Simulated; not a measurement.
These are results of DFT PBE, scalar-relativistic, plane waves, PAW, not measurements. All cells share a 420 eV cutoff and Γ-centred k meshes spaced at most about 0.3 Å⁻¹ (about 0.25 or finer for metals, 2π included). Spin is collinear in cells that carry moments; the others ran without spin or lost their moments.

Each guess is relaxed in cell and atoms at zero pressure, on a coarse mesh first where it starts far from rest and then on a converged one. The steps can't lower the symmetry of the start, but it can rise. Energies are static (0 K, no zero-point motion).

Two unrelaxed guesses for CoSiGe₃:

A. (collinear spin from parallel moments)

```
Co Si Ge
1.0
     4.30594    0.00000    0.00000
     0.00000    4.30594    0.00000
     0.00000    0.00000    4.30594
Co Si Ge
1 1 3
Cartesian
  0.0000 0.0000 0.0000
  2.1530 2.1530 2.1530
  0.0000 2.1530 2.1530
  2.1530 2.1530 0.0000
  2.1530 0.0000 2.1530
```

B. (collinear spin from parallel moments)

```
Co Si Ge
1.0
     4.41678    0.00000    0.00000
     0.00000    4.41678    0.00000
     0.00000    0.00000    4.41678
Co Si Ge
1 1 3
Direct
  0.50000 0.50000 0.50000
  0.00000 0.00000 0.00000
  0.50000 0.50000 0.00000
  0.00000 0.50000 0.50000
  0.50000 0.00000 0.50000
```

Problem. Do they relax into the same structure? If not, which is lower?

Solution. No. B ends lower, by 0.63 eV/atom. A: Pm-3m at 16.0 Å³/atom → Pm-3m (cubic perovskite type) at 21.3 Å³/atom; B: Pm-3m at 17.2 Å³/atom → Pm-3m (cubic perovskite type) at 18.8 Å³/atom. Counting Ge or Si atoms around Co (for each partner element, those within 1.25 times its shortest distance or 1.15 times the sum of covalent radii, where it is the nearest in units of that sum or under 1.3; the shortest distance is added where it exceeds 1.18 times the sum of covalent radii), the end of A has Co 12 from 3.4 Å and the end of B has Co 6. End of A. Conventional cell: a = 4.741 Å. Si is surrounded by 6 Ge at 2.37 Å; Ge is surrounded by 2 Si at 2.37 Å, 4 Co at 3.35 Å and 8 Ge at 3.35 Å; Co has 12 Ge at 3.35 Å. End of B. Conventional cell: a = 4.547 Å. Co is surrounded by 6 Ge at 2.27 Å; around Si lie 12 Ge at 3.22 Å; around Ge lie 2 Co at 2.27 Å, 4 Si at 3.22 Å and 8 Ge at 3.22 Å.

Ends held by symmetry can be saddle points. Even the lowest of the cells shown lies +0.43 eV/atom against the elements. The magnetic state reached may not be the lowest. Some candidate types were left out of the draw beforehand, so a known form may be missing.
